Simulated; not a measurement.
Antifluorite Na2S, relaxed with r2SCAN in a PAW code. Space group Fm-3m (No. 225), cubic; conventional cell a = 6.511 Å, 23.00 Å³ an atom. S is surrounded by 8 Na at 2.82 Å; Na is surrounded by 4 S at 2.82 Å.

The axes x, y and z are those of this cell:
```yaml
crystal:
  lattice:
    - [0.00000, 3.25543, 3.25543]
    - [3.25543, 0.00000, 3.25543]
    - [3.25543, 3.25543, 0.00000]
  atoms:
    - { symbol: S, position: [0.00000, 0.00000, 0.00000] }
    - { symbol: Na, position: [0.25000, 0.25000, 0.25000] }
    - { symbol: Na, position: [0.75000, 0.75000, 0.75000] }
```

Unstrained: The PBE gap is direct at Γ: 2.534 eV. With r2SCAN the gap is 3.088 eV and direct, at Γ. The HSE06 gap is direct at Γ: 3.526 eV. Meshes: PBE 8×8×8, r2SCAN 8×8×8, HSE06 6×6×6. Strains are changes of length per length, and xy shears are angles. After each strain the atoms were relaxed again with r2SCAN within the symmetry that the strain leaves, so tilts or polar shifts that break it weren't tested; points keep the names that they have in the unstrained zone. (Simulation; spin polarisation is off.)

(1) Apply xy shear, engineering strain (angle) -0.5 %. How far does the gap move, against the unstrained cell?

(2) Apply epitaxial +2.5 % in the xy plane, free normal strain -1.39 %. How far does the gap move, against the unstrained cell?

(3) Estimate what uniaxial +1.5 % along [111], other directions held does to the gap.

(4) Apply uniaxial -2.0 % along x, other directions held. How far does the gap move, against the unstrained cell?

(5) Apply isotropic +1.5 % on every length. How far does the gap move, against the unstrained cell?

(6) Order the strained cells by their HSE06 gap, smallest first.
A. epitaxial +2.5 % in the xy plane
B. xy shear, engineering strain (angle) -0.5 %
C. isotropic +1.5 % on every length
D. uniaxial +1.5 % along [111], other directions held
E. uniaxial -2.0 % along x, other directions held

## Answers

(1) PBE: the gap goes from 2.534 to 2.527 eV (-0.007 eV); with r2SCAN the top three valence levels at Γ, degenerate before, become 1+1+1 from the top over 13 meV. r2SCAN: the gap goes from 3.088 to 3.081 eV (-0.007 eV). HSE06: the gap goes from 3.526 to 3.519 eV (-0.007 eV). The r2SCAN energy rises by 0.0 meV an atom.

(2) PBE: the gap goes from 2.534 to 2.370 eV (-0.164 eV); with r2SCAN the top three valence levels at Γ, degenerate before, become 1+2 from the top over 65 meV. r2SCAN: the gap goes from 3.088 to 2.918 eV (-0.170 eV). HSE06: the gap goes from 3.526 to 3.348 eV (-0.178 eV). The r2SCAN energy rises by 5.6 meV an atom.

(3) PBE: the gap goes from 2.534 to 2.470 eV (-0.064 eV); with r2SCAN the top three valence levels at Γ, degenerate before, become 2+1 from the top over 39 meV. r2SCAN: the gap goes from 3.088 to 3.021 eV (-0.067 eV). HSE06: the gap goes from 3.526 to 3.457 eV (-0.069 eV). The r2SCAN energy rises by 0.9 meV an atom.

(4) PBE: the gap goes from 2.534 to 2.577 eV (+0.043 eV); with r2SCAN the top three valence levels at Γ, degenerate before, become 1+2 from the top over 36 meV. r2SCAN: the gap goes from 3.088 to 3.135 eV (+0.047 eV). HSE06: the gap goes from 3.526 to 3.576 eV (+0.050 eV). The r2SCAN energy rises by 1.7 meV an atom.

(5) PBE: the gap goes from 2.534 to 2.388 eV (-0.146 eV). r2SCAN: the gap goes from 3.088 to 2.935 eV (-0.153 eV). HSE06: the gap goes from 3.526 to 3.364 eV (-0.162 eV). The r2SCAN energy rises by 4.2 meV an atom.

(6) A (3.35 eV), C (3.36 eV), D (3.46 eV), B (3.52 eV), E (3.58 eV).

The splittings at Γ are without spin-orbit coupling, which regroups them where it is of like size or larger.

Wall times with 3 atoms in the input: PBE single point (6 runs), 0.8 to 2 s each; r2SCAN single point (6 runs), 1.8 to 4.8 s each; HSE06 single point (6 runs), 26 to 40 s each. They ran on 4 threads of Arm Neoverse V1. Launch command: `dft run input.yaml --threads 4 --pin off --max-ram 4608MiB --backend cpu --events-out ev --progress --plain --runs-dir out`. This isn't a like-for-like benchmark. The hosts were shared, and the program was a development build.
